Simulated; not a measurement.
Crystal: CuO.

```
Cu O
1.0
     3.17550    0.00000    0.00000
     0.00000    3.17550    0.00000
     0.00000    0.00000    4.64953
Cu O
2 2
Direct
  0.00000 0.00000 0.00000
  0.50000 0.50000 0.00000
  0.50000 0.00000 0.26700
  0.00000 0.50000 0.73300
```

The cell was built by a generator and needn't be a form met in nature.

| Property | Result |
| --- | --- |
| Program | unnamed code |
| Task | relaxation of cell and atoms |
| Functional | PBE |
| Potentials or basis | all-electron LAPW, scalar-relativistic |
| Basis error allowed | 0.002 eV/atom |
| k mesh | 6 × 6 × 5 |
| Occupations | fermi-dirac, width 0.05 eV |
| Spin | no spin polarisation |

At the start: volume 11.72 Å³/atom.

Q: Where does the relaxation end?

A: Over 17 steps the energy falls by 721.6 meV/atom and the volume is 15.34 Å³/atom (+30.9 %); space group P4/mmm (No. 123, to 0.05 Å).

Step by step:
```
step  energy change (eV)  largest force (eV/Å)  volume (Å³)
   1              0.0000                0.8990        46.88
   2             -0.7344                0.9175        50.17
   3             -1.2939                1.0178        53.74
   4             -1.5720                0.6916        55.57
   5             -1.7744                0.5981        57.07
   6             -2.0815                0.9019        59.13
   7             -2.5385                1.1142        61.04
   8             -2.8071                0.4489        60.64
   9             -2.8276                0.0791        58.42
  10             -2.8818                0.0088        61.03
  11             -2.8863                0.0019        60.55
  12             -2.8863                0.0016        60.64
  13             -2.8864                0.0008        60.80
  14             -2.8864                0.0005        61.08
  15             -2.8864                0.0009        61.25
  16             -2.8864                0.0007        61.37
  17             -2.8864                0.0008        61.37
```

Final structure:
```yaml
crystal:
  lattice:
    - [3.88931, 0.00000, 0.00000]
    - [0.00000, 3.88931, 0.00000]
    - [0.00000, 0.00000, 4.05713]
  atoms:
    - { symbol: Cu, position: [0.00000, 0.00000, 0.00000] }
    - { symbol: Cu, position: [0.50000, 0.50000, 0.00000] }
    - { symbol: O, position: [0.50000, 0.00000, 0.99901] }
    - { symbol: O, position: [0.00000, 0.50000, 0.00099] }
```

Caveat: the k mesh is thin for a metal, which can move the energy by tens of meV per atom; the volume moved by over 15 %; the run has no spin polarisation.

The PBE cell relaxation behind this (4 atoms in its input) took 3.6 min on 2 threads of Arm Neoverse V1, with a peak memory of 0.47 GiB. Command: `dft run input.yaml --threads 2 --pin off --max-ram 6144MiB --backend cpu --events-out ev --progress --plain --runs-dir out`. The host was shared, and the program was a development build.
